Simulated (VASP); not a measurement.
## Y (an interface model): single point with PBE

Y (an interface model):

```xyz
4
Lattice="3.6346 0.0000 0.0000 -1.8173 3.1477 0.0000 0.0000 0.0000 11.4496" Properties=species:S:1:pos:R:3 pbc="T T T"
Y     0.0000    0.0000    0.0000
Y     0.0000    2.0985    2.8624
Y     1.8173    1.0492    5.7248
Y     0.0000    2.0985    8.5872
```

The cell was built by a generator and needn't be a form met in nature.

- Program: VASP 6.6.1
- Task: single point
- Functional: PBE
- Potentials or basis: VASP PAW PBE potentials, release 64 (Y_sv)
- Cutoff: 230 eV
- k mesh: 15 × 15 × 7
- Occupations: methfessel-paxton, width 0.1 eV
- Spin: no spin polarisation

* Band gap on the k mesh: none (metal or under the smearing width)

Levels at points of the mesh, in eV from the Fermi level:
```csv
k point,band 19,band 20,band 21,band 22,band 23,band 24,band 25,band 26
"(0.00, 0.00, 0.00)",-3.26,-1.88,0.85,0.85,0.92,1.56,1.56,1.60
```

Run time: 83 s on 2 MPI ranks on Intel(R) Xeon(R) Platinum 8488C (Sapphire Rapids), with other jobs on the host, peak memory 0.21 GiB a rank.
